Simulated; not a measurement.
SiO2: vibrational free energy, entropy and heat capacity

All numbers below come from DFT PBE+D3(BJ), scalar-relativistic, plane waves, PAW. Plane waves to 420 eV; Γ-centred k mesh 12×12×6; fixed occupations. No spin polarisation. Phonons by linear response, acoustic sum rule imposed.

The cell, relaxed at this level:
```
CELL_PARAMETERS angstrom
2.68648 0.00000 0.00000
-1.34324 2.32656 0.00000
0.00000 0.00000 4.60152
ATOMIC_POSITIONS crystal
Si 0.00000 0.00000 0.00000
O 0.66667 0.33333 0.19899
O 0.33333 0.66667 0.80101
```

It was reached by relaxing an invented guess, and it needn't be the stable form of this composition. The q mesh is coarse, so values between its points are rough.

Force constants from linear response on a 3×3×2 q mesh, interpolated to a fine mesh.

Phonon density of states, in bins of 20 cm⁻¹:
| bin centre (cm⁻¹) | share of modes (%) |
| --- | --- |
| -10 | 0.0 |
| 10 | 0.0 |
| 30 | 0.1 |
| 50 | 0.3 |
| 70 | 0.6 |
| 90 | 0.7 |
| 110 | 0.7 |
| 130 | 0.7 |
| 150 | 0.8 |
| 170 | 0.9 |
| 190 | 1.0 |
| 210 | 1.2 |
| 230 | 1.3 |
| 250 | 1.6 |
| 270 | 2.3 |
| 290 | 3.5 |
| 310 | 0.8 |
| 330 | 0.9 |
| 350 | 1.0 |
| 370 | 1.2 |
| 390 | 1.5 |
| 410 | 1.3 |
| 430 | 1.4 |
| 450 | 4.2 |
| 470 | 6.1 |
| 490 | 3.6 |
| 510 | 3.9 |
| 530 | 4.7 |
| 550 | 2.5 |
| 570 | 3.7 |
| 590 | 3.4 |
| 610 | 4.0 |
| 630 | 2.1 |
| 650 | 2.8 |
| 670 | 4.5 |
| 690 | 3.6 |
| 710 | 5.3 |
| 730 | 8.2 |
| 750 | 1.9 |
| 770 | 1.3 |
| 790 | 1.2 |
| 810 | 1.1 |
| 830 | 2.0 |
| 850 | 2.2 |
| 870 | 1.4 |
| 890 | 1.0 |
| 910 | 0.8 |
| 930 | 0.4 |
| 950 | 0.0 |

Q: What is the zero-point energy per atom?

A: 102.0 meV.

Q: How large are the vibrational entropy and heat capacity at 300 K?

A: S = 1.17 k_B and C_V = 1.74 k_B per atom, 58 % of the Dulong–Petit value.

Q: Tabulate them against temperature.

A:
```csv
T (K),F_vib (meV/atom),S (k_B/atom),C_V (k_B/atom)
100,101.5,0.16,0.31
200,98.4,0.60,1.08
300,90.8,1.17,1.74
400,78.3,1.73,2.16
500,61.1,2.24,2.41
600,39.7,2.70,2.57
700,14.7,3.10,2.67
800,-13.6,3.47,2.74
900,-44.9,3.79,2.79
1000,-78.9,4.09,2.83
```

Timing: the PBE+D3(BJ) phonon run behind this took 2.3 min of wall time on one thread of Intel Xeon 6975P-C (Granite Rapids), with a peak memory of 0.83 GiB. Command: `dft run input.yaml --threads 1 --pin off --max-ram 2560MiB --backend cpu --events-out ev --progress --plain --runs-dir out`. The host was shared with other jobs. The program was a development build.
